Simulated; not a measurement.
Theory: DFT PBE, scalar-relativistic, plane waves, PAW. All cells share a 420 eV cutoff and Γ-centred k meshes spaced at most about 0.3 Å⁻¹ (about 0.25 or finer for metals, 2π included). Collinear spin in cells that started with moments and kept them past the coarse steps, no spin elsewhere.

All energies are static (0 K, no zero-point motion).

Compare these two cells of PtF2, each relaxed at this level.

1. (no spin)

```xyz
6
Lattice="4.8201 0.0000 0.0000 0.0000 4.8201 0.0000 0.0000 0.0000 3.7964" Properties=species:S:1:pos:R:3 pbc="T T T"
Pt    0.0000    0.0000    0.0000
Pt    2.4100    2.4100    1.8982
F     1.4557    1.4557    0.0000
F     0.9544    3.8657    1.8982
F     3.3644    3.3644    0.0000
F     3.8657    0.9544    1.8982
```

2. (site moments Pt 1.2 (×2); F 0.4 (×4) μB)

```xyz
6
Lattice="0.0000 3.2685 3.2685 3.2685 0.0000 3.2685 3.2685 3.2685 0.0000" Properties=species:S:1:pos:R:3 pbc="T T T"
Pt    0.0000    0.0000    0.0000
Pt    1.6343    1.6343    1.6343
F     4.0857    4.0857    4.0857
F     2.4514    2.4514    4.0857
F     2.4514    4.0857    2.4514
F     4.0857    2.4514    2.4514
```

Question: Which form is favoured at zero pressure, and by what margin per atom?

Answer: Cell 1 is lower, by 1.00 eV/atom. Cell 1 has the rutile type, space group P4_2/mnm (No. 136), 14.7 Å³/atom and no gap on its mesh; cell 2 has space group Fd-3m (No. 227), 11.6 Å³/atom and no gap. Counting F atoms around Pt (those within 1.25 times the shortest such distance or 1.15 times the sum of covalent radii; a plus sign parts nearer from farther groups; the shortest distance is added where it is long for a bond), cell 1 has Pt 2+4 and cell 2 has Pt 12 from 2.7 Å. Their magnetic states differ too. The lower one is the more open, so pressure narrows the difference. In cell 1, Pt has 2 F at 2.06 Å and 4 F at 2.33 Å; F is surrounded by 1 Pt at 2.06 Å and 2 Pt at 2.33 Å. In cell 2, Pt is surrounded by 12 F at 2.71 Å and 4 Pt at 2.83 Å; F has 6 F at 2.31 Å and 6 Pt at 2.71 Å (long contacts). Both come from invented guesses.

Spin–orbit coupling, which can matter for Pt, is left out. Another magnetic order may lie lower. Cells relaxed within their symmetry can be saddle points.

Of two of the runs behind this (PBE cell relaxation; inputs of 6 atoms), the shorter took 90 s of wall time and the longer 2.3 min, on one thread of Arm Neoverse V1. Launch command: `dft run input.yaml --threads 1 --pin off --max-ram 2560MiB --backend cpu --events-out ev --progress --plain --runs-dir out`. The hosts were shared with other jobs. The program was a development build.
